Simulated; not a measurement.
A free-standing honeycomb monolayer of CsI at its r2SCAN geometry, run at 3 levels of theory. Note: simulated data, non-magnetic, for a generated structure that need not be the stable one.

The LDA input:
```yaml
crystal:
  lattice:
    - [6.3993567404, 0.0, 0.0]
    - [-3.1996783702, 5.5420055051, 0.0]
    - [0.0, 0.0, 24.6]
  atoms:
    - { symbol: Cs, position: [0.3333333333, 0.6666666667, 0.3332469732] }
    - { symbol: I, position: [0.6666666667, 0.3333333333, 0.3334196935] }
  periodic: [true, true, false]
kpoints:
  mp_grid: { grid: [6, 6, 1] }
  band_path:
    path: [[0.0, 0.0, 0.0], [0.5, 0.0, 0.0], [0.3333333333, 0.3333333333, 0.0]]
    npoints: 1
hamiltonian:
  xc: lda
scf:
  occupations: { method: fixed }
  n_extra_bands: 4
output:
  forces: true
  stress: true
  eigenvalues: true
```

Main results, then, where recorded, the levels near the gap in eV from the Fermi energy (columns number the bands from 0), one row a point of the path (Γ, M, K):
```
Crystal: 2 atoms, lattice volume = 872.446 Å³
Symmetry: 6 space group operations
Space group: P3m1 (ITA 156)
```
```
Basis set: ecut = 420 eV, 17075 PW (Γ)
k-points: 7 of 36 (time reversal used)
SCF converged after 6 iterations
Free energy (F): -12863.177456 eV
Fermi energy:    -5.550822 eV
--- Forces (eV/Å), atoms counted from 1 ---
  atom   1  Cs      0.00000      0.00000      0.00149
  atom   2  I       0.00000      0.00000    -0.00141
--- 2D stress c σ (N/m, compression-positive) ---
       -0.415674       0.000000       0.000000
        0.000000      -0.415674       0.000000
        0.000000       0.000000       0.000000
  P = ½ c Tr σ = -0.4157 N/m
```
```tsv
band_10	band_11	band_12	band_13	band_14	band_15
-0.230	-0.230	0.000	3.846	5.253	5.461
-0.368	-0.063	-0.029	5.122	5.161	5.494
-0.380	-0.042	-0.032	4.905	5.258	5.350
```

With LDA the gap is 3.85 eV and direct, at Γ.

Question: In the first input these blocks are replaced (the band path and keys that only write files left aside):
```yaml
hamiltonian:
  xc: pbe
scf:
  occupations: { method: fixed }
  n_extra_bands: 8
magnetization:
  noncollinear: true
  spin_orbit: true
```
What comes out?

Answer:
```
Basis set: ecut = 420 eV, 17075 PW (Γ)
k-points: 7 of 36 (time reversal used)
SCF converged after 8 iterations
Free energy (F): -13193.718390 eV
Fermi energy:    -5.097705 eV
--- Forces (eV/Å), atoms counted from 1 ---
  atom   1  Cs      0.00000      0.00000      0.00098
  atom   2  I       0.00000      0.00000    -0.00097
--- 2D stress c σ (N/m, compression-positive) ---
        0.004062       0.000000       0.000000
        0.000000       0.004062       0.000000
        0.000000       0.000000       0.000000
  P = ½ c Tr σ = 0.0041 N/m
```
```tsv
band_20	band_21	band_22	band_23	band_24	band_25	band_26	band_27	band_28	band_29	band_30	band_31
-1.011	-1.011	-0.187	-0.187	-0.057	-0.057	3.624	3.624	4.780	4.780	5.148	5.148
-1.012	-1.012	-0.216	-0.216	-0.021	-0.021	4.835	4.835	4.934	4.934	5.182	5.182
-1.117	-0.878	-0.345	-0.102	-0.045	0.000	4.731	4.763	4.998	5.008	5.014	5.040
```
The PBE+SOC gap is indirect, 3.62 eV (K to Γ), below the direct gap of 3.68 eV at Γ. The mean stress is close to zero (0.00 N/m).

Question: Another run on the same cell gave
```
Basis set: ecut = 420 eV, 17075 PW (Γ)
k-points: 7 of 36 (time reversal used)
hybrid outer 1: dexx = +2.571e-3 eV, tail = 9.36e-6 eV
hybrid outer 2: dexx = +8.673e-8 eV, tail = 1.04e-7 eV, Δε = 2.79e-3 eV
hybrid SCF converged: 2 outer / 7 inner (+4 warm-up)
Free energy (F): -13192.364004 eV
Fermi energy:    -5.740686 eV
```
```tsv
band_20	band_21	band_22	band_23	band_24	band_25	band_26	band_27	band_28	band_29	band_30	band_31
-1.076	-1.076	-0.189	-0.189	-0.060	-0.060	4.492	4.492	5.519	5.519	5.932	5.932
-1.076	-1.076	-0.221	-0.221	-0.023	-0.023	5.740	5.740	5.813	5.813	6.034	6.034
-1.187	-0.938	-0.354	-0.106	-0.044	0.000	5.637	5.671	5.906	5.916	5.937	5.963
```
Which level of theory gave it?

Answer: It is HSE06+SOC, judged by the exchange loop and the size of the gap (a near hybrid could fit too), with spin-orbit coupling since the bands come doubled, on 6×6×1; the blocks that differ from the first input, but for the band path:
```yaml
hamiltonian:
  xc: hse06
scf:
  occupations: { method: fixed }
  n_extra_bands: 8
magnetization:
  noncollinear: true
  spin_orbit: true
output:
  eigenvalues: true
```
HSE06+SOC gives an indirect gap of 4.49 eV, from K to Γ; the least direct gap is 4.55 eV at Γ.

Totals of different functionals, or with and without spin-orbit coupling, can't be compared.

Only the levels marked +SOC include spin-orbit coupling.

Time and hardware: 6 timed runs behind this (inputs of 2 atoms) needed 8.8 s to 2.3 min of wall time each (median 17 s), on 2 threads of AMD EPYC 7R13 (Zen 3), plus one NVIDIA H100 GPU for 4 of the runs. Among them: LDA single point, 8.8 s on 2 threads; PBE band structure, 15 s on 2 threads; r2SCAN relaxation, 18 s on one NVIDIA H100 GPU, with 2 threads; PBE relaxation, 25 s on one NVIDIA H100 GPU, with 2 threads. Each time covers all that its run computed. The hosts were shared, so the times are rough. The program was a development build.
